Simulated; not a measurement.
Input and steps of a relaxation of cell and atoms on MoTe2 placed in the structure of K2O (space group No. 12) (a PAW code, PBEsol). It starts from a supercell of the PBEsol minimum, slightly strained and with each coordinate displaced at random by about 0.15 Å.

```yaml
crystal:
  lattice:
    - [7.5983446334, -4.4564996423, -0.0617665361]
    - [3.7947324707, 2.2209067681, -0.0088668276]
    - [-2.7133799299, 0.0478249557, 9.2160964859]
  atoms:
    - { symbol: Te, position: [0.4600227195, 0.882311244, 0.6610178294] }
    - { symbol: Te, position: [0.3498422682, 0.7256381982, 0.1180842643] }
    - { symbol: Te, position: [0.153885309, 0.3213198916, 0.9021862987] }
    - { symbol: Te, position: [0.0665968919, 0.1041008903, 0.3696419681] }
    - { symbol: Mo, position: [0.1787728564, 0.3908592233, 0.1767277841] }
    - { symbol: Mo, position: [0.310978531, 0.6164127347, 0.7887679352] }
    - { symbol: Te, position: [0.9459330394, 0.8709002071, 0.6430988869] }
    - { symbol: Te, position: [0.8228173393, 0.7774821678, 0.1029804461] }
    - { symbol: Te, position: [0.6586741217, 0.2868830595, 0.9005744015] }
    - { symbol: Te, position: [0.5477200967, 0.1062597321, 0.3346732902] }
    - { symbol: Mo, position: [0.7021218546, 0.3376386755, 0.2021996923] }
    - { symbol: Mo, position: [0.7875248278, 0.5539342687, 0.7999054689] }
kpoints:
  mp_grid: { grid: [2, 6, 2] }
hamiltonian:
  xc: pbesol
scf:
  occupations: { method: fermi_dirac, width: 0.05 }
relax:
  f_tol: 0.01
  cell: {}
  max_steps: 120
```

Of the 26 recorded frames of the trajectory, 13 are shown, each with positions in Å and forces in eV/Å. The last, and any step after a large change of cell, is solved on a basis re-selected at its cell; pressure is positive in compression.

Step 1: energy 0.0 meV/atom from step 1, largest force component 7.819 eV/Å, pressure +3.43 GPa
```xyz
12
Lattice="7.5983 -4.4565 -0.0618 3.7947 2.2209 -0.0089 -2.7134 0.0478 9.2161" Properties=species:S:1:pos:R:3:forces:R:3 pbc="T T T"
Te    5.0500   -0.0589    6.0558   -0.1273    0.6858   -0.8394
Te    5.0914    0.0582    1.0602   -1.0452   -1.1646   -1.1891
Te   -0.0594    0.0710    8.3023    0.0114    0.2063   -1.8997
Te   -0.1019   -0.0479    3.4016   -0.0772    0.3104   -0.8323
Mo    2.3621    0.0798    1.6142    0.7566    1.2484    2.4265
Mo    2.5618    0.0208    7.2447   -0.3068    0.2491    0.7714
Te    8.7474   -2.2506    5.8607    0.0766   -0.1604    0.0761
Te    8.9230   -1.9352    0.8914   -4.2934   -7.8190   -2.8540
Te    3.6499   -2.2552    8.2566   -2.1557    0.0203    0.3137
Te    3.6569   -2.1889    3.0496    0.0053    0.3088    0.8238
Mo    6.0676   -2.3695    1.8171    4.5220    6.3686    3.4099
Mo    5.9155   -2.2411    7.3185    2.6337   -0.2539   -0.2067
```

Step 2: energy -189.1 meV/atom from step 1, largest force component 1.314 eV/Å, pressure -0.79 GPa
```xyz
12
Lattice="7.5644 -4.4200 -0.0555 3.8012 2.2426 -0.0036 -2.6990 0.0378 9.2477" Properties=species:S:1:pos:R:3:forces:R:3 pbc="T T T"
Te    5.0446    0.0000    6.0465   -0.0600    0.4093   -0.5821
Te    5.0481    0.0535    1.0180   -0.1257    0.0329   -0.6056
Te   -0.0513    0.0845    8.2709   -0.0273    0.0399   -0.4591
Te   -0.1009   -0.0290    3.3766    0.0017    0.2033   -0.4615
Mo    2.3909    0.1210    1.7044    0.4048   -0.0185    0.6606
Mo    2.5535    0.0500    7.3099   -0.1688    0.3263    0.6931
Te    8.7392   -2.2073    5.8938   -0.0540   -0.0222    0.0502
Te    8.8031   -2.0557    0.8734   -1.3141   -1.1079   -0.1999
Te    3.5754   -2.2356    8.2958   -0.7302   -0.3384    0.1137
Te    3.6548   -2.1505    3.1051    0.0930    0.0389    0.4939
Mo    6.1451   -2.2451    1.8896    1.2014    0.4652    0.1286
Mo    5.9830   -2.2157    7.3474    0.7792   -0.0288    0.1681
```

Step 3: energy -255.6 meV/atom from step 1, largest force component 1.059 eV/Å, pressure +0.49 GPa
```xyz
12
Lattice="7.3882 -4.1779 0.0615 3.7925 2.2569 0.0317 -2.5499 -0.0595 9.2294" Properties=species:S:1:pos:R:3:forces:R:3 pbc="T T T"
Te    5.1284    0.1636    6.0285   -0.0520    0.2122   -0.3096
Te    5.1522    0.1955    1.0115    0.1403    0.2736   -0.2774
Te    0.1274    0.1193    8.3046    0.1782    0.1547   -0.1909
Te    0.0222   -0.0024    3.3487    0.0063    0.1518   -0.1863
Mo    2.5542    0.1885    1.8012    0.4408    0.1749    0.4905
Mo    2.7000    0.1475    7.4010    0.1539   -0.1268    0.1571
Te    8.6108   -2.0670    5.9823   -0.1363    0.0432    0.0585
Te    8.4919   -1.9551    0.9867   -1.0592   -0.7895    0.0184
Te    3.4421   -2.2430    8.3706   -0.5167   -0.4585   -0.0929
Te    3.5205   -2.1272    3.2973    0.0224   -0.0022    0.3646
Mo    5.9606   -2.1748    1.9877    0.4545    0.0833    0.0279
Mo    5.8639   -2.1234    7.4129    0.3678    0.2834   -0.0598
```

Step 4: energy -307.2 meV/atom from step 1, largest force component 0.546 eV/Å, pressure +0.96 GPa
```xyz
12
Lattice="7.2728 -3.9520 0.1240 3.8098 2.2719 0.0537 -2.4699 -0.1256 9.2765" Properties=species:S:1:pos:R:3:forces:R:3 pbc="T T T"
Te    5.1881    0.3124    6.0445   -0.1774    0.0234    0.1930
Te    5.2410    0.3580    0.9972    0.1918    0.3408    0.1153
Te    0.2656    0.1387    8.3872    0.3504    0.1063    0.0160
Te    0.1186    0.0434    3.3375   -0.0264    0.0876   -0.0045
Mo    2.6922    0.2795    1.8877    0.1797    0.0261    0.3456
Mo    2.8150    0.2227    7.5168    0.2434   -0.3833   -0.5363
Te    8.5274   -1.9115    6.0793   -0.0910    0.1398    0.0593
Te    8.2394   -1.8424    1.0482    0.1243   -0.4374    0.1934
Te    3.3530   -2.2436    8.4577   -0.2937   -0.0440   -0.1284
Te    3.4185   -2.0901    3.4344    0.0103    0.0022   -0.0744
Mo    5.8151   -2.0819    2.0359   -0.5464    0.0118    0.0818
Mo    5.7930   -2.0193    7.4939    0.0350    0.1267   -0.2608
```

Step 5: energy -364.5 meV/atom from step 1, largest force component 1.327 eV/Å, pressure +0.26 GPa
```xyz
12
Lattice="7.2122 -3.5821 0.1392 3.8976 2.2887 0.0624 -2.4681 -0.1983 9.5267" Properties=species:S:1:pos:R:3:forces:R:3 pbc="T T T"
Te    5.2656    0.5204    6.2216   -0.2432   -0.1255    0.3953
Te    5.3502    0.5896    0.9769    0.0453    0.3016    0.6941
Te    0.4141    0.1611    8.6720    0.2219   -0.0859   -0.0835
Te    0.2252    0.0774    3.3992   -0.1759   -0.0558    0.0867
Mo    2.8412    0.3987    1.9856   -0.1588   -0.2266   -0.1932
Mo    2.9308    0.3502    7.7576    0.1330   -0.0146   -0.7100
Te    8.4490   -1.5997    6.2792    0.0792    0.1952    0.1563
Te    8.0840   -1.6015    1.0553    1.3268    0.0653    0.2307
Te    3.2635   -2.1516    8.6992    0.0337    0.2911   -0.0219
Te    3.3603   -1.9909    3.5367    0.0795    0.1112   -0.3854
Mo    5.7201   -1.8889    2.0523   -1.1199   -0.1056    0.1657
Mo    5.7350   -1.8218    7.7292   -0.2215   -0.3505   -0.3347
```

Step 6: energy -397.0 meV/atom from step 1, largest force component 1.024 eV/Å, pressure -0.40 GPa
```xyz
12
Lattice="7.1839 -3.2231 0.1246 3.9936 2.2976 0.0621 -2.5037 -0.2547 9.8631" Properties=species:S:1:pos:R:3:forces:R:3 pbc="T T T"
Te    5.3295    0.6952    6.4914   -0.2920   -0.2433    0.1969
Te    5.4233    0.7912    0.9800   -0.0232    0.0892    0.7899
Te    0.5294    0.1808    9.0336   -0.4139   -0.2939   -0.5281
Te    0.2899    0.0814    3.5081   -0.4074   -0.1311   -0.1853
Mo    2.9300    0.4816    2.0428    0.0827   -0.1444   -0.3975
Mo    3.0124    0.4785    8.0266    0.0195    0.2136   -0.2954
Te    8.3768   -1.2819    6.5107    0.4180    0.2127    0.3500
Te    8.0642   -1.3346    1.0327    1.0238    0.2624    0.3581
Te    3.1938   -2.0095    9.0090    0.3662    0.3203   -0.0170
Te    3.3389   -1.8684    3.5838    0.1197    0.2813   -0.3414
Mo    5.6653   -1.6807    2.0485   -0.7768   -0.1375    0.2684
Mo    5.6758   -1.6266    8.0264   -0.1166   -0.4294   -0.1986
```

Step 20: energy -486.5 meV/atom from step 1, largest force component 0.014 eV/Å, pressure +0.01 GPa
```xyz
12
Lattice="7.3995 -2.8820 0.0840 4.3098 2.4836 0.0210 -2.7285 -0.4240 9.7004" Properties=species:S:1:pos:R:3:forces:R:3 pbc="T T T"
Te    5.1368    0.2200    6.1184    0.0101   -0.0017   -0.0061
Te    5.8200    1.1562    1.0804   -0.0015    0.0026   -0.0020
Te    0.5811    0.1275    8.6815    0.0031    0.0059    0.0002
Te   -0.4805    0.0552    3.6502    0.0004   -0.0036   -0.0004
Mo    3.2830    0.7444    1.7995    0.0054    0.0018    0.0055
Mo    3.2675    0.6212    7.9663   -0.0135   -0.0030    0.0104
Te    9.4236   -0.8816    6.1546    0.0000    0.0074    0.0027
Te    8.3625   -0.9535    1.1233   -0.0021   -0.0035   -0.0003
Te    3.1235   -1.9820    8.7243    0.0035   -0.0028    0.0024
Te    3.8059   -1.0460    3.6865   -0.0051    0.0004    0.0013
Mo    5.6764   -1.4470    1.8384    0.0062    0.0026   -0.0058
Mo    5.6607   -1.5701    8.0054   -0.0066   -0.0060   -0.0080
```

Step 21: energy -486.5 meV/atom from step 1, largest force component 0.017 eV/Å, pressure -0.01 GPa
```xyz
12
Lattice="7.4018 -2.8814 0.0808 4.3108 2.4832 0.0179 -2.7349 -0.4271 9.7019" Properties=species:S:1:pos:R:3:forces:R:3 pbc="T T T"
Te    5.1372    0.2186    6.1165   -0.0110   -0.0002    0.0068
Te    5.8215    1.1576    1.0751    0.0046   -0.0040   -0.0029
Te    0.5735    0.1251    8.6794    0.0000   -0.0102   -0.0007
Te   -0.4823    0.0536    3.6514    0.0003    0.0043   -0.0004
Mo    3.2864    0.7446    1.7972   -0.0023   -0.0061   -0.0044
Mo    3.2595    0.6153    7.9641    0.0171    0.0009   -0.0115
Te    9.4237   -0.8817    6.1483   -0.0021   -0.0093   -0.0024
Te    8.3661   -0.9541    1.1208   -0.0013    0.0065    0.0008
Te    3.1184   -1.9872    8.7251   -0.0085    0.0049    0.0024
Te    3.8045   -1.0467    3.6841    0.0046    0.0001   -0.0016
Mo    5.6798   -1.4448    1.8360   -0.0071   -0.0001    0.0070
Mo    5.6530   -1.5740    8.0030    0.0057    0.0132    0.0069
```

Step 22: energy -486.6 meV/atom from step 1, largest force component 0.008 eV/Å, pressure +0.01 GPa
```xyz
12
Lattice="7.3997 -2.8825 0.0814 4.3090 2.4824 0.0187 -2.7327 -0.4257 9.7029" Properties=species:S:1:pos:R:3:forces:R:3 pbc="T T T"
Te    5.1351    0.2178    6.1174   -0.0009    0.0007   -0.0032
Te    5.8215    1.1562    1.0751   -0.0084   -0.0065    0.0051
Te    0.5761    0.1270    8.6815   -0.0055   -0.0035   -0.0035
Te   -0.4816    0.0543    3.6516   -0.0017   -0.0014    0.0036
Mo    3.2856    0.7436    1.7981    0.0029    0.0049   -0.0053
Mo    3.2616    0.6172    7.9649    0.0011   -0.0024    0.0042
Te    9.4195   -0.8842    6.1510    0.0019    0.0040   -0.0033
Te    8.3630   -0.9562    1.1211    0.0038    0.0042    0.0022
Te    3.1174   -1.9851    8.7271    0.0078    0.0046   -0.0035
Te    3.8027   -1.0477    3.6848    0.0027   -0.0006    0.0024
Mo    5.6771   -1.4460    1.8376   -0.0009    0.0000   -0.0037
Mo    5.6534   -1.5731    8.0044   -0.0028   -0.0041    0.0050
```

Step 23: energy -487.4 meV/atom from step 1, largest force component 0.009 eV/Å, pressure +0.08 GPa
```xyz
12
Lattice="7.3997 -2.8825 0.0814 4.3090 2.4824 0.0187 -2.7327 -0.4257 9.7029" Properties=species:S:1:pos:R:3:forces:R:3 pbc="T T T"
Te    5.1351    0.2178    6.1174   -0.0009    0.0008   -0.0037
Te    5.8215    1.1562    1.0751   -0.0086   -0.0067    0.0052
Te    0.5761    0.1270    8.6815   -0.0059   -0.0035   -0.0036
Te   -0.4816    0.0543    3.6516   -0.0016   -0.0014    0.0041
Mo    3.2856    0.7436    1.7981    0.0032    0.0054   -0.0056
Mo    3.2616    0.6172    7.9649    0.0017   -0.0021    0.0046
Te    9.4195   -0.8842    6.1510    0.0018    0.0040   -0.0037
Te    8.3630   -0.9562    1.1211    0.0042    0.0042    0.0023
Te    3.1174   -1.9851    8.7271    0.0080    0.0049   -0.0036
Te    3.8027   -1.0477    3.6848    0.0027   -0.0006    0.0029
Mo    5.6771   -1.4460    1.8376   -0.0015   -0.0003   -0.0041
Mo    5.6534   -1.5731    8.0044   -0.0031   -0.0046    0.0053
```

Step 24: energy -487.4 meV/atom from step 1, largest force component 0.012 eV/Å, pressure +0.02 GPa
```xyz
12
Lattice="7.4053 -2.8661 0.0875 4.3203 2.4887 0.0193 -2.7332 -0.4359 9.6965" Properties=species:S:1:pos:R:3:forces:R:3 pbc="T T T"
Te    5.1479    0.2220    6.1158   -0.0034   -0.0036    0.0097
Te    5.8272    1.1693    1.0781   -0.0010   -0.0052    0.0107
Te    0.5819    0.1163    8.6766   -0.0047    0.0026   -0.0099
Te   -0.4817    0.0542    3.6507   -0.0029   -0.0010   -0.0096
Mo    3.2902    0.7501    1.7971    0.0019    0.0045    0.0122
Mo    3.2714    0.6164    7.9633    0.0076    0.0005   -0.0105
Te    9.4373   -0.8707    6.1517    0.0014   -0.0012    0.0078
Te    8.3725   -0.9334    1.1261    0.0042   -0.0034    0.0101
Te    3.1274   -1.9866    8.7247   -0.0001    0.0046   -0.0111
Te    3.8077   -1.0383    3.6874    0.0009    0.0024   -0.0082
Mo    5.6829   -1.4336    1.8394   -0.0030   -0.0004    0.0090
Mo    5.6642   -1.5674    8.0056   -0.0009    0.0002   -0.0103
```

Step 25: energy -487.4 meV/atom from step 1, largest force component 0.005 eV/Å, pressure -0.02 GPa
```xyz
12
Lattice="7.4077 -2.8734 0.0840 4.3191 2.4881 0.0202 -2.7342 -0.4288 9.6975" Properties=species:S:1:pos:R:3:forces:R:3 pbc="T T T"
Te    5.1452    0.2229    6.1160   -0.0022   -0.0021    0.0031
Te    5.8277    1.1652    1.0799   -0.0003    0.0006   -0.0043
Te    0.5807    0.1232    8.6761    0.0003    0.0022    0.0046
Te   -0.4830    0.0545    3.6494   -0.0024   -0.0015   -0.0025
Mo    3.2896    0.7490    1.7972   -0.0008   -0.0009    0.0046
Mo    3.2714    0.6209    7.9642   -0.0031    0.0012   -0.0014
Te    9.4385   -0.8721    6.1517    0.0019    0.0013    0.0020
Te    8.3742   -0.9409    1.1250   -0.0001   -0.0025   -0.0045
Te    3.1272   -1.9830    8.7213    0.0006   -0.0004    0.0042
Te    3.8102   -1.0404    3.6852    0.0020    0.0015   -0.0029
Mo    5.6836   -1.4388    1.8369    0.0027   -0.0003    0.0018
Mo    5.6652   -1.5667    8.0040    0.0016    0.0009   -0.0047
```

Step 26: energy -487.4 meV/atom from step 1, largest force component 0.005 eV/Å, pressure -0.02 GPa
```xyz
12
Lattice="7.4077 -2.8734 0.0840 4.3191 2.4881 0.0202 -2.7342 -0.4288 9.6975" Properties=species:S:1:pos:R:3:forces:R:3 pbc="T T T"
Te    5.1452    0.2229    6.1160   -0.0022   -0.0021    0.0031
Te    5.8277    1.1652    1.0799   -0.0004    0.0006   -0.0043
Te    0.5807    0.1232    8.6761    0.0003    0.0022    0.0046
Te   -0.4830    0.0545    3.6494   -0.0024   -0.0015   -0.0025
Mo    3.2896    0.7490    1.7972   -0.0008   -0.0009    0.0046
Mo    3.2714    0.6209    7.9642   -0.0031    0.0012   -0.0014
Te    9.4385   -0.8721    6.1517    0.0019    0.0013    0.0021
Te    8.3742   -0.9409    1.1250   -0.0001   -0.0025   -0.0045
Te    3.1272   -1.9830    8.7213    0.0006   -0.0004    0.0042
Te    3.8102   -1.0404    3.6852    0.0020    0.0015   -0.0029
Mo    5.6836   -1.4388    1.8369    0.0027   -0.0003    0.0018
Mo    5.6652   -1.5667    8.0040    0.0016    0.0009   -0.0047
```

The walk took 24 steps and changed the volume by -3.6 %. The last SCF, on a fresh basis, lies 487 meV an atom below the first. Final cell: it is triclinic, P-1 (No. 2); conventional cell a = 4.985 Å, b = 6.188 Å, c = 10.059 Å, α = 95.1°, β = 104.0°, γ = 90.0°, 24.98 Å³ an atom. Te has 2 Mo at 2.65–2.66 Å and 1 Te at 3.05 Å; Te has 4 Mo at 2.67–2.83 Å and 4 Te at 3.30–3.33 Å; Te has 2 Mo at 2.65 Å and 1 Te at 3.05 Å; Mo has 6 Te at 2.65–2.83 Å.

Wall time 56 s on 1 × NVIDIA H100 80GB HBM3 with 2 threads of AMD EPYC 7R13 Processor (Zen 3) (shared host), load about 1.6 per core; peak host memory 1.4 GiB.

No spin polarisation. The prototype was imposed, so other structures may be more stable.

Overlapping bands make a metal at that level, for which these meshes are coarse; small forces, stresses and energy differences are uncertain. A small overlap in a semilocal functional can be an artefact that a hybrid or GW lifts.
